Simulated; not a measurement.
An input:

```yaml
crystal:
  lattice:
    - [4.8288058681, 0.0, 0.0]
    - [-2.414402934, 4.1818685517, 0.0]
    - [0.0, 0.0, 2.732692904]
  atoms:
    - { symbol: Ge, position: [1.0, 0.0, 0.0] }
    - { symbol: Ge, position: [0.3333333333, 0.6666666667, 0.5] }
    - { symbol: Ge, position: [0.6666666667, 0.3333333333, 0.5] }
hamiltonian:
  xc: pbesol
  pseudopotentials:
    kind: paw
    paw:
      Ge: "pseudopotentials/Ge.paw"
basis:
  ecutwfc: 420
  fft_grid_basis: typed
kpoints:
  mp_grid: { grid: [10, 10, 15], shift: [0, 0, 0] }
magnetization:
  spin_polarized: false
scf:
  occupations: { method: fermi_dirac, width: 0.1 }
```

Terminal output

```
Warning: the record states the generating functional pbe (its physics header spells it `PBE`), which answers neither for hamiltonian.xc's functional nor for the pbesol family's — results may be inconsistent (PPs are generated against a specific XC)
Engine: dft, aarch64-unknown-linux-gnu
Pseudopotentials: kind: paw
Pseudopotential: Ge, paw, valence charge 14, recommended cutoff 420 eV (normal) 
Functional definition: PBEsol
  exchange = pbesol_x
  correlation = pbesol_c
Crystal: 3 atoms, lattice volume = 55.182 Å³
Basis set: ecut = 420 eV, 1065 PW (Γ)
Bands: 25, of which v1, the nominal top of the filled ones, is band 21 counted from 1 (20 counted from 0)
Symmetry: 24 space group operations
Space group: P6/mmm (ITA 191), of the structure as read, at distance tolerance 3.8e-5 Å
k-points: 112 of 1500
Non-local potential: Ge, projectors of the file, l = 0: 2, l = 1: 2, l = 2: 3, l = 3: 1
PAW form: soft (Blöchl's): semilocal exchange-correlation on the pseudo side does not see the compensation charge
PAW frozen core: Ge, regenerated for the run's functional, and the local potential with it (the file was generated under x = pbe(κ = 0.804, μ = 0.2195149727645171), c = pbe(β = 0.06672455060314922))
PAW one-centre angular grid: Ge, 590 points (default); XC on 64 Gauss nodes
Initial density: superposition of atomic densities (neutral atoms: chi_scale 0, normalization atom), corrected by the library's trained network
Initial wavefunctions: pseudopotential atomic-orbital guess
Functional: x = pbesol(κ = 0.804, μ = 0.12345679012345678), c = pbesol(β = 0.046)
SCF iter   1: F=—  HF=-12759.696960 eV  |F-HF|=—  |Δ(HF+E_count)|=         —  Δρ=1.93e-3  dr2=2.29e-3  ethr=1.77e-3  ⟨swp⟩=5.5  Hψ=23000  notcnv=0  defer=52
automatic band count: the SCF goes on with 29 bands, as 25 were too few: the levels above may hold too much charge
SCF iter   2: F=—  HF=-12759.695134 eV  |F-HF|=—  |Δ(HF+E_count)|=   1.83e-3  Δρ=8.76e-4  dr2=6.37e-4  ethr=5.44e-6  ⟨swp⟩=2.3  Hψ=6427  notcnv=0  defer=82
SCF iter   3: F=—  HF=-12759.695063 eV  |F-HF|=—  |Δ(HF+E_count)|=   7.07e-5  Δρ=4.68e-4  dr2=1.98e-4  ethr=1.52e-6  ⟨swp⟩=1.0  Hψ=3098  notcnv=0  defer=82
SCF iter   4: F=—  HF=-12759.695023 eV  |F-HF|=—  |Δ(HF+E_count)|=   3.96e-5  Δρ=6.94e-5  dr2=2.51e-6  ethr=4.71e-7  ⟨swp⟩=2.0  Hψ=3580  notcnv=0  defer=82
SCF iter   5: F=—  HF=-12759.695024 eV  |F-HF|=—  |Δ(HF+E_count)|=   7.06e-7  Δρ=3.15e-5  dr2=4.76e-7  ethr=5.97e-9  ⟨swp⟩=2.0  Hψ=5344  notcnv=0  defer=82
SCF iter   6: F=-12759.695024 eV  HF=-12759.695024 eV  |F-HF|=1.82e-8  |Δ(HF+E_count)|=   4.43e-7  Δρ=1.03e-5  dr2=5.08e-8  ethr=2.38e-10  ⟨swp⟩=3.0  Hψ=7678  notcnv=0
SCF 1 converged in 6 iterations: F = -12759.695024 eV  dr2 = 5.08e-8
SCF converged after 6 iterations
Free energy (F): -12759.695024 eV
Harris-Foulkes:  -12759.695024 eV  (|F-HF|=1.82e-8)
Internal energy: -12759.647398 eV  (E = F + TS)
E sigma→0 (E₀):  -12759.671211 eV
Entropy (-TS):   -0.047625 eV (-15.875 meV/atom)
Fermi energy:    11.325383 eV
--- Per-component energies (eV) ---
  E_band       = -329.389408
  E_kinetic    = 332.371904
  E_local      = -6342.394139  (includes V_loc(G=0)·N_el)
  E_nonlocal   = 1250.774367
  E_hartree    = 2772.728486
  E_xc         = -225.877017
  E_vxc        = -195.074115  (∫ρ·V_xc dr)
  E_paw        = -5926.913513  (= ΣΔE_a)
  E_vpaw       = -920.523327  (= ΣTr[D̂ρ^β])
  E_aug_tail   = 0.000862  (compensation charges beyond the density's cutoff)
  E_ewald      = -4623.092157
  E_core_change = 2.753809  (= ΣΔE_core)
  E_smearing   = -0.047625  (= −TS)
  E_closure    = -0.000000  (closes the sum)
  Σ components = -12759.695024   (vs F -12759.695024, Δ=0.00e0)
```

The run behind this (3 atoms in its input) took 4 s of wall time on 2 threads (processor not recorded). The program was a development build.
